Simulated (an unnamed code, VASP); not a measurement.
**Two plane-wave programs on YH3O3**

File INCAR:

```
SYSTEM = YH3O3
PREC = Accurate
ENCUT = 520
EDIFF = 1E-8
ISMEAR = -1
SIGMA = 0.02
LREAL = .False.
LASPH = .True.
NELM = 100
ALGO = Normal
ISIF = 2
LWAVE = .False.
LCHARG = .False.
GGA = PE
LEFG = .True.
NBANDS = 45
```

The input KPOINTS:

```
regular mesh
0
Gamma
  5 5 7
  0 0 0
```

POSCAR

```
YH3O3
1.0
    6.2610021421      0.0000000000      0.0000000000
   -3.1305010710      5.4221869082      0.0000000000
    0.0000000000      0.0000000000      3.5440000000
Y H O
2 6 6
Direct
    0.3333333333      0.6666666667      0.2500000000
    0.6666666667      0.3333333333      0.7500000000
    0.2753696155      0.1351330996      0.2500000000
    0.1402365159      0.2753696155      0.7500000000
    0.8648669004      0.1402365159      0.2500000000
    0.7246303845      0.8648669004      0.7500000000
    0.8597634841      0.7246303845      0.2500000000
    0.1351330996      0.8597634841      0.7500000000
    0.3947375594      0.3102946984      0.2500000000
    0.0844428610      0.3947375594      0.7500000000
    0.6897053016      0.0844428610      0.2500000000
    0.6052624406      0.6897053016      0.7500000000
    0.9155571390      0.6052624406      0.2500000000
    0.3102946984      0.9155571390      0.7500000000
```

Input for the unnamed code:

```yaml
crystal:
  lattice:
    - [6.2610021421, 0.0, 0.0]
    - [-3.130501071, 5.4221869082, 0.0]
    - [0.0, 0.0, 3.544]
  atoms:
    - { symbol: "Y", position: [0.3333333333, 0.6666666667, 0.25] }
    - { symbol: "Y", position: [0.6666666667, 0.3333333333, 0.75] }
    - { symbol: H, position: [0.2753696155, 0.1351330996, 0.25] }
    - { symbol: H, position: [0.1402365159, 0.2753696155, 0.75] }
    - { symbol: H, position: [0.8648669004, 0.1402365159, 0.25] }
    - { symbol: H, position: [0.7246303845, 0.8648669004, 0.75] }
    - { symbol: H, position: [0.8597634841, 0.7246303845, 0.25] }
    - { symbol: H, position: [0.1351330996, 0.8597634841, 0.75] }
    - { symbol: O, position: [0.3947375594, 0.3102946984, 0.25] }
    - { symbol: O, position: [0.084442861, 0.3947375594, 0.75] }
    - { symbol: O, position: [0.6897053016, 0.084442861, 0.25] }
    - { symbol: O, position: [0.6052624406, 0.6897053016, 0.75] }
    - { symbol: O, position: [0.915557139, 0.6052624406, 0.25] }
    - { symbol: O, position: [0.3102946984, 0.915557139, 0.75] }
kpoints:
  mp_grid: { grid: [5, 5, 7] }
scf:
  occupations: { method: fermi_dirac, width: 0.02 }
hamiltonian:
  xc: pbe
  pseudopotentials: { kind: paw, frozen_core: stored }
output:
  forces: true
  stress: true
  populations: true
  efg:
    quadrupole_moments_barn: { H: 0.00285783, O: -0.02558 }
    contact_densities: true
```

Alike in both runs: task electric field gradients; functional PBE; k mesh 5 × 5 × 7; occupations fermi-dirac, width 0.02 eV; no spin polarisation.

```csv
,VASP,unnamed code
version,VASP 6.6.1,unnamed code
potentials or method,"VASP PAW PBE potentials, release 64 (Y_sv, H, O)","plane-wave PAW, scalar-relativistic"
plane-wave cutoff (eV),520,420
valence electrons in the cell,64,64
```

|  | VASP | unnamed code | unnamed code less VASP |
| --- | --- | --- | --- |
| gap on the k mesh at the Fermi level (eV) | 3.82 | 3.86 | +0.037 |
| pressure (GPa) | 2.4 | 2.3 | -0.06 |
| largest component of the traceless stress (GPa) | 0.74 | 0.45 | -0.290 |
| rms of the force components (eV/Å) | 0.063 | 0.003 | -0.0603 |
| Vzz of the field gradient on the site that differs most (V/Å²) | 120.6 | 125.2 | +4.57 |

Atom by atom the forces differ by 0.064 eV/Å (rms over components). The functional is the same, so the differences come from potentials, cutoffs and numerics. The unnamed code warned: «gradients_without_spin_orbit».

Caveats: an odd mesh through Γ misses points on the zone boundary, where band edges often lie. PBE gaps usually lie below the measured ones, often by a third to a half.

Cost of the runs:

|  | unnamed code | VASP |
| --- | --- | --- |
| wall time | 5.9 s | not given |
| run on | 1 thread | 1 core |
| processor | Intel Xeon Platinum 8488C (Sapphire Rapids) | AMD EPYC 9R45 (Zen 5) |
| launch command | `dft run input.yaml --threads 1 --pin off --max-ram 2560MiB --backend cpu --events-out ev --progress --plain --runs-dir out` | `mpirun -np 1 vasp_std > vasp.out` |

Each time is that of a single run on a shared host, so it is rough. A run may also have computed things that aren't shown. The unnamed code was a development build. These times show the scale of the cost.
